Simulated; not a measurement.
**CuLaS2: the cell at several levels of theory**

Aim: relax CuLaS2 as one 8-atom ordering (I4_1/amd) on the rocksalt lattice with PBE and r2SCAN and see how far the functionals disagree on the cell. This is a trial cell built on a prototype, not taken from a measured structure, and it needn't be the compound's ground state.

Code: an electronic-structure code. PAW datasets, plane waves, zero pressure. No spin polarisation and no zero-point or thermal motion; the cell was built from a prototype and may be hypothetical.

## 1. The cell

It is tetragonal, I4_1/amd (No. 141); conventional cell a = 5.666 Å, c = 11.333 Å, 22.74 Å³ an atom. Around Cu lie 6 S at 2.83 Å; around S lie 3 Cu at 2.83 Å and 3 La at 2.83 Å; around La lie 6 S at 2.83 Å.

Structure file:

```cif
data_structure
_symmetry_space_group_name_H-M 'I4_1/amd:1'
_symmetry_Int_Tables_number 141
_cell_length_a 5.6663
_cell_length_b 5.6663
_cell_length_c 11.3326
_cell_angle_alpha 90.000
_cell_angle_beta 90.000
_cell_angle_gamma 90.000
_cell_volume 363.85
loop_
_atom_site_label
_atom_site_type_symbol
_atom_site_symmetry_multiplicity
_atom_site_Wyckoff_symbol
_atom_site_fract_x
_atom_site_fract_y
_atom_site_fract_z
_atom_site_occupancy
Cu1 Cu 4 a 0.00000 0.50000 0.25000 1
S1 S 8 e 0.00000 0.50000 0.00000 1
La1 La 4 b 0.50000 0.00000 0.25000 1
```

## 2. PBE: cell and atoms

input.yaml reads:

```yaml
crystal:
  lattice:
    - [-2.833146, 2.833146, 5.666292]
    - [2.833146, -2.833146, 5.666292]
    - [2.833146, 2.833146, -5.666292]
  atoms:
    - { symbol: Cu, position: [0.75, 0.25, 0.5] }
    - { symbol: S, position: [0.5, 0.0, 0.5] }
    - { symbol: Cu, position: [0.0, 0.0, 0.0] }
    - { symbol: S, position: [0.75, 0.75, 0.0] }
    - { symbol: La, position: [0.25, 0.75, 0.5] }
    - { symbol: S, position: [0.0, 0.5, 0.5] }
    - { symbol: La, position: [0.5, 0.5, 0.0] }
    - { symbol: S, position: [0.25, 0.25, 0.0] }
kpoints:
  mp_grid: { grid: [6, 6, 6] }
hamiltonian:
  xc: pbe
scf:
  occupations: { method: fermi_dirac, width: 0.02 }
relax:
  f_tol: 0.005
  cell: {}
output:
  write_density: true
  write_potential: true
  elf: true
  volumetric_format: npy
```

On the command line:

```
$ dft run input.yaml --threads 2 --pin off --max-ram 20275MiB --backend cpu --events-out ev --progress --plain --runs-dir out
```

The log of the run:

```text
Engine: dft, x86_64-unknown-linux-gnu
Pseudopotentials: kind: paw
Pseudopotential: Cu, paw, valence charge 19, recommended cutoff 420 eV (normal), Cu.paw
Pseudopotential: S, paw, valence charge 6, recommended cutoff 420 eV (normal), S.paw
Pseudopotential: La, paw, valence charge 11, recommended cutoff 420 eV (normal), La.paw
Functional definition: PBE
  parameter kappa = 0.804
  parameter beta = 0.06672455060314922
  exchange = pbe_x(kappa = kappa, mu = beta*pi^2/3)
  correlation = pbe_c(beta = beta)
Crystal: 8 atoms, lattice volume = 181.927 Å³
Basis set: ecut = 420 eV, 3571 PW (Γ), exchange–correlation on 96×96×96 points (8 copies of the dense FFT grid, shifted against one another)
Bands: 51, of which v1, the nominal top of the filled ones, is band 42 counted from 1 (41 counted from 0)
Symmetry: 16 space group operations
Space group: I41/amd (ITA 141), of the structure as read, at distance tolerance 5.7e-5 Å
k-points: 30 of 216
Non-local potential: Cu, projectors of the file, l = 0: 3, l = 1: 2, l = 2: 3, l = 3: 1
Non-local potential: S, projectors of the file, l = 0: 2, l = 1: 2, l = 2: 2
Non-local potential: La, projectors of the file, l = 0: 3, l = 1: 2, l = 2: 2, l = 3: 3
PAW form: soft (Blöchl's): semilocal exchange-correlation on the pseudo side does not see the compensation charge
PAW one-centre angular grid: Cu, 590 points (default); XC on 64 Gauss nodes
PAW one-centre angular grid: S, 110 points (default); XC on 64 Gauss nodes
PAW one-centre angular grid: La, 590 points (default); XC on 64 Gauss nodes
Initial density: superposition of atomic densities (neutral atoms: chi_scale 0, normalization atom), corrected by the library's trained network
Initial wavefunctions: pseudopotential atomic-orbital guess
Functional: x = pbe(κ = 0.804, μ = 0.2195149727645171), c = pbe(β = 0.06672455060314922)
SCF iter   1: F=—  HF=-29368.041646 eV  |F-HF|=—  |Δ(HF+E_count)|=         —  Δρ=2.21e-3  dr2=1.07e-2  ethr=1.77e-3  ⟨swp⟩=7.2  Hψ=6043  notcnv=0  defer=1
preconditioner: auto → Resta (q_TF=auto, 2.399 Å⁻¹)  ε∞=8.2  [insulator: Δε(μ)=0.764 eV  Ē_g=8.230 eV  σ=0.020 eV  W_gap=1.00  n_scr=36 (ndim 8)  ℏωp=22.0 eV  f_vac=0.000  D(μ)=0.00/eV (n_scr^D=0)  ε∞_Penn≈8.2]
SCF iter   2: F=—  HF=-29368.041093 eV  |F-HF|=—  |Δ(HF+E_count)|=   5.53e-4  Δρ=1.19e-3  dr2=3.18e-3  ethr=1.27e-5  ⟨swp⟩=2.9  Hψ=2924  notcnv=0  defer=131
SCF iter   3: F=—  HF=-29368.040732 eV  |F-HF|=—  |Δ(HF+E_count)|=   3.60e-4  Δρ=1.17e-3  dr2=1.54e-3  ethr=3.79e-6  ⟨swp⟩=2.4  Hψ=2405  notcnv=0  defer=131
SCF iter   4: F=—  HF=-29368.040515 eV  |F-HF|=—  |Δ(HF+E_count)|=   2.17e-4  Δρ=7.16e-4  dr2=6.64e-4  ethr=1.83e-6  ⟨swp⟩=2.0  Hψ=2723  notcnv=0  defer=131
SCF iter   5: F=—  HF=-29368.040393 eV  |F-HF|=—  |Δ(HF+E_count)|=   1.22e-4  Δρ=2.53e-4  dr2=9.11e-5  ethr=7.90e-7  ⟨swp⟩=2.0  Hψ=1699  notcnv=0  defer=131
SCF iter   6: F=—  HF=-29368.040356 eV  |F-HF|=—  |Δ(HF+E_count)|=   3.72e-5  Δρ=6.84e-5  dr2=6.10e-6  ethr=1.08e-7  ⟨swp⟩=2.0  Hψ=1864  notcnv=0  defer=131
SCF iter   7: F=-29368.040356 eV  HF=-29368.040356 eV  |F-HF|=5.41e-8  |Δ(HF+E_count)|=   2.92e-7  Δρ=6.82e-6  dr2=9.61e-8  ethr=1.19e-10  ⟨swp⟩=8.8  Hψ=11950  notcnv=0
SCF 1 converged in 7 iterations: F = -29368.040356 eV  dr2 = 9.61e-8
relax step   1: F+E_penalty+E_count = -29368.04035576 eV  Δ(F+E_penalty+E_count) = +0.000e0 eV  max|allowed force component| = 4.405e-1 eV/Å  Δτ_max = 0.0000 Å  P = -0.119 GPa  Ω = 181.927 Å³  (7 SCF iters, dr2 threshold 1.00e-7 eV, accepted)
[... from here on, the SCF cycles and remarks between the steps are left out ...]
relax step   2: F+E_penalty+E_count = -29368.11096784 eV  Δ(F+E_penalty+E_count) = -7.061e-2 eV  max|allowed force component| = 1.019e-1 eV/Å  Δτ_max = 0.1445 Å  P = -1.553 GPa  Ω = 181.258 Å³  energy of the carried Pulay correction = +9.742e-5 eV  (7 SCF iters, dr2 threshold 8.00e-7 eV, accepted)
relax step   3: F+E_penalty+E_count = -29368.28999211 eV  Δ(F+E_penalty+E_count) = -1.790e-1 eV  max|allowed force component| = 8.132e-2 eV/Å  Δτ_max = 0.0887 Å  P = +1.027 GPa  Ω = 171.960 Å³  energy of the carried Pulay correction = +1.489e-3 eV  (7 SCF iters, dr2 threshold 8.00e-7 eV, accepted)
relax step   4: F+E_penalty+E_count = -29368.40140903 eV  Δ(F+E_penalty+E_count) = -1.114e-1 eV  max|allowed force component| = 2.538e-1 eV/Å  Δτ_max = 0.0599 Å  P = +2.658 GPa  Ω = 169.019 Å³  energy of the carried Pulay correction = +1.944e-3 eV  (7 SCF iters, dr2 threshold 8.00e-7 eV, accepted)
relax step   5: F+E_penalty+E_count = -29368.39663823 eV  Δ(F+E_penalty+E_count) = +4.771e-3 eV  max|allowed force component| = 6.266e-1 eV/Å  Δτ_max = 0.0997 Å  P = +0.516 GPa  Ω = 176.546 Å³  energy of the carried Pulay correction = +7.935e-4 eV  (8 SCF iters, dr2 threshold 8.00e-7 eV, rejected (line search))
relax step   6: F+E_penalty+E_count = -29368.46705029 eV  Δ(F+E_penalty+E_count) = -6.564e-2 eV  max|allowed force component| = 1.023e-1 eV/Å  Δτ_max = 0.0217 Å  P = +0.325 GPa  Ω = 174.327 Å³  energy of the carried Pulay correction = +1.128e-3 eV  (10 SCF iters, accepted)
relax step   7: F+E_penalty+E_count = -29368.47816476 eV  Δ(F+E_penalty+E_count) = -1.111e-2 eV  max|allowed force component| = 6.472e-3 eV/Å  Δτ_max = 0.0082 Å  P = +0.033 GPa  Ω = 175.996 Å³  energy of the carried Pulay correction = +8.760e-4 eV  (7 SCF iters, dr2 threshold 8.00e-7 eV, accepted)
relax step   8: F+E_penalty+E_count = -29368.47816869 eV  Δ(F+E_penalty+E_count) = -3.933e-6 eV  max|allowed force component| = 1.590e-3 eV/Å  Δτ_max = 0.0011 Å  P = -0.005 GPa  Ω = 176.102 Å³  energy of the carried Pulay correction = +8.601e-4 eV  (7 SCF iters, dr2 threshold 2.62e-9 eV, accepted)
relax step   9: F+E_penalty+E_count = -29368.47640852 eV  Δ(F+E_penalty+E_count) = +1.760e-3 eV  max|allowed force component| = 1.600e-3 eV/Å  Δτ_max = 0.0000 Å  P = -0.005 GPa  Ω = 176.102 Å³  stress off target by 6.33e-3 GPa  SCF on the basis re-selected at this cell (its energy is not comparable with the rows above)  (8 SCF iters)
basis re-selected at this cell: Δ(F+E_penalty+E_count) = +1.760e-3 eV, ΔP = +0.001 GPa vs the last step (what re-selecting the basis moved, of the pressure what is left beyond the Pulay correction that the steps carried, after the strain that the cell walked since its last selection, with what the two solves' SCF thresholds leave and, on support functions, any second-order correction that the steps lacked; it is no measure of the basis error at this ecutwfc). The dense FFT grid was sized anew with the basis: this SCF ran on 45×45×45 points, the steps before it on 48×48×48, so part of this shift can come from that change (see relax.cell in the input reference). This SCF's stress stands 6.33e-3 GPa from its target on what of the cell is left free (relax.cell.stress_tol is 5.00e-2 GPa) and its largest allowed force component is 1.60e-3 eV/Å (relax.f_tol is 5.00e-3 eV/Å): within both
SCF converged after 8 iterations
Free energy (F): -29368.476409 eV
Harris-Foulkes:  -29368.476409 eV  (|F-HF|=0.00e0)
Internal energy: -29368.476409 eV  (E = F + TS)
E sigma→0 (E₀):  -29368.476409 eV
Fermi energy:    9.912564 eV
--- Per-component energies (eV) ---
  E_band       = -1000.273121
  E_kinetic    = 1410.903351
  E_local      = -12947.026014  (includes V_loc(G=0)·N_el)
  E_nonlocal   = 1112.598812
  E_hartree    = 5694.293175
  E_xc         = -842.975394
  E_vxc        = -871.557094  (∫ρ·V_xc dr)
  E_paw        = -16584.185274  (= ΣΔE_a)
  E_vpaw       = -1093.779832  (= ΣTr[D̂ρ^β])
  E_aug_tail   = 0.000560  (compensation charges beyond the density's cutoff)
  E_ewald      = -7212.085625
  E_smearing   = -0.000000  (= −TS)
  E_closure    = -0.000000  (closes the sum)
  Σ components = -29368.476409   (vs F -29368.476409, Δ=0.00e0)
--- Forces (eV/Å), atoms counted from 1 ---
  atom   1  Cu     0.00000000    -0.00000000     0.00000000
  atom   2  S      0.00000000     0.00000000    -0.00160032
  atom   3  Cu     0.00000000    -0.00000000     0.00000000
  atom   4  S      0.00000000    -0.00000000    -0.00160032
  atom   5  La    -0.00000000     0.00000000     0.00000000
  atom   6  S      0.00000000    -0.00000000     0.00160032
  atom   7  La     0.00000000    -0.00000000     0.00000000
  atom   8  S      0.00000000    -0.00000000     0.00160032
  max |Σ_I F_I| component: 2.22e-18 eV/Å
--- Stress (GPa, compression-positive) ---
       -0.006333       0.000000      -0.000000
        0.000000      -0.006333      -0.000000
        0.000000       0.000000      -0.000947
  P = ⅓ Tr σ = -0.0045 GPa (-0.045 kbar)
--- Band table (eV; the first three rows and the last of 30) ---
  k-point 0: bands = ["-101.7854", "-101.7854", "-59.2493", "-59.2492", "-59.1638", "-59.1638", "-59.1637", "-59.1637", "-23.1178", "-23.0219", "-7.3223", "-7.0233", "-7.0233", "-6.9784", "-6.7815", "-6.7815", "-3.5466", "-2.7709", "-2.6630", "-2.3674", "4.7661", "5.2685", "5.7951", "5.7951", "6.1552", "6.1552", "6.2068", "7.2743", "7.2743", "7.4982", "7.7579", "7.9807", "7.9807", "8.0418", "8.0821", "8.1515", "8.1717", "8.2015", "8.2015", "8.2958", "8.2958", "8.4176", "10.3399", "10.9391", "10.9391", "11.4756", "11.5756", "11.6294", "11.7277", "11.7277", "11.8156"]
[... 3 lines left out ...]
--- Relaxed structure (8 steps of the walk, 7 accepted, 1 SCFs on fresh bases) ---
  F+E_penalty+E_count = -29368.47640852 eV   max|allowed force component| = 1.600e-3 eV/Å   (the final SCF, on the basis selected at the relaxed cell)
  cell:  # Å, volume = 176.1018 Å³
    - [-2.929108387428632, 2.929108387428632, 5.131364182771853]
    - [2.929108387428632, -2.929108387428632, 5.131364182771853]
    - [2.929108387428632, 2.929108387428632, -5.131364182771853]
  atoms:
    - { symbol: Cu, position: [0.75, 0.24999999999999997, 0.49999999999999994] }
    - { symbol: S, position: [0.5233197100070872, 0.023319710007087217, 0.5] }
    - { symbol: Cu, position: [3.18649184133651e-35, 2.3494153712979148e-35, 5.535907212634425e-35] }
    - { symbol: S, position: [0.7733197100070874, 0.7733197100070874, 4.955342182812347e-34] }
    - { symbol: La, position: [0.24999999999999997, 0.75, 0.49999999999999994] }
    - { symbol: S, position: [-0.023319710007087217, 0.4766802899929128, 0.5] }
    - { symbol: La, position: [0.5, 0.5, 9.434257104087513e-35] }
    - { symbol: S, position: [0.22668028999291276, 0.22668028999291276, -4.132351272515846e-36] }
```

It took 66 s on 2 threads of AMD EPYC 7R13 (Zen 3), shared host; peak memory 0.89 GiB.

Ionic steps:

```
step  energy change (meV/atom)  largest force (eV/Å)  pressure (GPa)  volume (Å³/atom)
   1                       0.0                0.4405           -0.12            22.741
   2                      -8.8                0.1019           -1.55            22.657
   3                     -31.2                0.0813            1.03            21.495
   4                     -45.1                0.2538            2.66            21.127
  5*                     -44.5                0.6266            0.52            22.068
   6                     -53.3                0.1023            0.32            21.791
   7                     -54.7                0.0065            0.03            21.999
   8                     -54.7                0.0016           -0.01            22.013
   9                     -54.5                0.0016            0.00            22.013
```

A star marks a trial step that the optimiser took back.

Step 9 solves the same cell on a plane-wave basis chosen anew, so the energy can jump there without a move.

The table lists every geometry solved, with passes on a fresh basis, whose energies don't compare exactly with the rows above.

|  | before | after | change |
| --- | --- | --- | --- |
| a (Å) | 5.666 | 5.858 | +3.39 % |
| c (Å) | 11.333 | 10.263 | -9.44 % |
| volume (Å³/atom) | 22.741 | 22.013 | -3.20 % |
| shortest distance (Å) | 2.833 | 2.326 | -17.89 % |
| space group | I4_1/amd | I4_1/amd | same |

Axes a, b and c in the maps are those of this run's conventional cell (a, b, c = 5.858, 5.858, 10.263 Å).

Density in a lattice plane of the grid's cell (edges 5.86 and 10.26 Å, at 0.000 of the third edge), which holds Cu and S and La.

Ten even steps from '0' (0.08 e/Å³) to '9' (70.44 e/Å³):
```
10000000000000
00000000000000
00000000000000
00000001000000
00000029200000
00000001000000
00000000000000
00000000000000
00000000000000
00000000000000
00000000000000
00000000000000
00000000000000
00000000000000
00000000000000
00000000000000
00000000000000
00000000000000
10000000000000
92000000000002
```
Columns run along the first of these edges and rows up along the second, over one cell in 14 and 20 even steps from the bottom left corner. Atoms in the plane (fractional): Cu at (0.50, 0.75), S at (0.50, 0.52), Cu at (0.00, 0.00), S at (0.00, 0.77), La at (0.50, 0.25), S at (0.50, 0.98), La at (0.00, 0.50), S at (0.00, 0.23).

ELF in the same plane.

Ten even steps from ' ' (0.00) to '@' (0.93):
```
--::....++%%**::**%%++....::
::::::  ::##%%@@%%##::  ::::
@@%%##::  ::::::::::  ::##%%
::**%%++....::--::....++%%**
  **@@++....++@@++....++@@**
%%%%%%==....::--::....==%%%%
==--::....::::::::::....::--
##**::  --##@@@@@@##--  ::**
**%%%%::++@@**::**@@++::%%%%
  ==%%--++@@**  **@@++--%%==
**%%%%::==%%@@%%@@%%==::%%%%
##**::  ..--======--..  ::**
====--..  ::**##**::  ..--==
%%@@%%==::%%%%**%%%%::==%%@@
  **@@++--%%==  ==%%--++@@**
::**@@++::%%%%**%%%%::++@@**
@@%%##--  ::**##**::  --##@@
::::::....::--==--::....::::
--::....==%%%%%%%%%%==....::
@@++....++@@**  **@@++....++
```
Columns run along the first of these edges and rows up along the second, over one cell in 14 and 20 even steps from the bottom left corner. Atoms in the plane (fractional): Cu at (0.50, 0.75), S at (0.50, 0.52), Cu at (0.00, 0.00), S at (0.00, 0.77), La at (0.50, 0.25), S at (0.50, 0.98), La at (0.00, 0.50), S at (0.00, 0.23).

Both are smooth fields of the valence electrons: close to the nuclei they are not physical.

Maxima of ELF outside the ion cores: 0.88 in the shell around S, 0.8 Å from S.

## 3. Relaxation with r2SCAN

The cell of step 2 is the starting point.

input.yaml reads:

```yaml
crystal:
  lattice:
    - [-2.9291083874, 2.9291083874, 5.1313641828]
    - [2.9291083874, -2.9291083874, 5.1313641828]
    - [2.9291083874, 2.9291083874, -5.1313641828]
  atoms:
    - { symbol: Cu, position: [0.75, 0.25, 0.5] }
    - { symbol: S, position: [0.52331971, 0.02331971, 0.5] }
    - { symbol: Cu, position: [0.0, 0.0, 0.0] }
    - { symbol: S, position: [0.77331971, 0.77331971, 0.0] }
    - { symbol: La, position: [0.25, 0.75, 0.5] }
    - { symbol: S, position: [-0.02331971, 0.47668029, 0.5] }
    - { symbol: La, position: [0.5, 0.5, 0.0] }
    - { symbol: S, position: [0.22668029, 0.22668029, 0.0] }
kpoints:
  mp_grid: { grid: [6, 6, 6] }
hamiltonian:
  xc: r2scan
scf:
  occupations: { method: fermi_dirac, width: 0.02 }
relax:
  f_tol: 0.005
  cell: {}
```

On the command line:

```
$ dft run input.yaml --threads 2 --pin off --max-ram 20275MiB --backend cpu --events-out ev --progress --plain --runs-dir out
```

The log of the run, cut to the lines that bear on the results:

```text
[...]
Pseudopotentials: kind: paw
Pseudopotential: Cu, paw, valence charge 19, recommended cutoff 500 eV (meta_gga), Cu.paw
Pseudopotential: S, paw, valence charge 6, recommended cutoff 500 eV (meta_gga), S.paw
Pseudopotential: La, paw, valence charge 11, recommended cutoff 500 eV (meta_gga), La.paw
Functional definition: r2SCAN
[...]
Crystal: 8 atoms, lattice volume = 176.102 Å³
Basis set: ecut = 500 eV, 4459 PW (Γ), exchange–correlation on 200×200×200 points (64 copies of the dense FFT grid, shifted against one another)
Bands: 51, of which v1, the nominal top of the filled ones, is band 42 counted from 1 (41 counted from 0)
Symmetry: 16 space group operations
Space group: I41/amd (ITA 141), of the structure as read, at distance tolerance 5.6e-5 Å
k-points: 30 of 216
[...]
  F+E_penalty+E_count = -29426.39554761 eV   max|allowed force component| = 3.773e-3 eV/Å   (the final SCF, on the basis selected at the relaxed cell)
  cell:  # Å, volume = 175.0443 Å³
    - [-2.919234106557696, 2.919234106557696, 5.135115590317844]
    - [2.919234106557696, -2.919234106557696, 5.135115590317844]
    - [2.919234106557696, 2.919234106557696, -5.135115590317844]
  atoms:
    - { symbol: Cu, position: [0.7500000000000001, 0.24999999999999997, 0.5000000000000001] }
    - { symbol: S, position: [0.5237190905750926, 0.023719090575092586, 0.5] }
    - { symbol: Cu, position: [1.4094173427813504e-34, -8.026294662763954e-35, 6.06787876504955e-35] }
    - { symbol: S, position: [0.7737190905750927, 0.7737190905750927, 1.2957656713045865e-35] }
    - { symbol: La, position: [0.24999999999999997, 0.7500000000000001, 0.5000000000000001] }
    - { symbol: S, position: [-0.023719090575092586, 0.4762809094249074, 0.5] }
    - { symbol: La, position: [0.5, 0.5, -8.770362029975216e-35] }
    - { symbol: S, position: [0.22628090942490744, 0.22628090942490744, 6.950389761273014e-35] }
```

It took 54 s on 2 threads of AMD EPYC 7R13 (Zen 3), shared host; peak memory 1.4 GiB.

The steps:

| step | energy change (meV/atom) | largest force (eV/Å) | pressure (GPa) | volume (Å³/atom) |
| --- | --- | --- | --- | --- |
| 1 | 0.0 | 0.0494 | -0.35 | 22.013 |
| 2 | -0.2 | 0.0042 | 0.30 | 21.781 |
| 3 | -0.3 | 0.0023 | -0.04 | 21.887 |
| 4 | -0.3 | 0.0037 | -0.01 | 21.881 |
| 5 | -0.2 | 0.0038 | -0.01 | 21.881 |

The table lists every geometry solved, with passes on a fresh basis, whose energies don't compare exactly with the rows above.

|  | before | after | change |
| --- | --- | --- | --- |
| a (Å) | 5.858 | 5.838 | -0.34 % |
| c (Å) | 10.263 | 10.270 | +0.07 % |
| volume (Å³/atom) | 22.013 | 21.881 | -0.60 % |
| shortest distance (Å) | 2.326 | 2.324 | -0.10 % |
| space group | I4_1/amd | I4_1/amd | same |

## 4. Results

```
 level  a (Å)   c (Å)  volume (Å³/atom)  space group  SCF geometries
   PBE  5.858  10.263            22.013     I4_1/amd               9
r2SCAN  5.838  10.270            21.881     I4_1/amd               5
```

**Reading.** The first relaxation changed the volume by -3.2 % from the start. The volume runs from r2SCAN (least) to PBE (most), a spread of 0.6 %, or 0.2 % in length if all axes shared it alike.
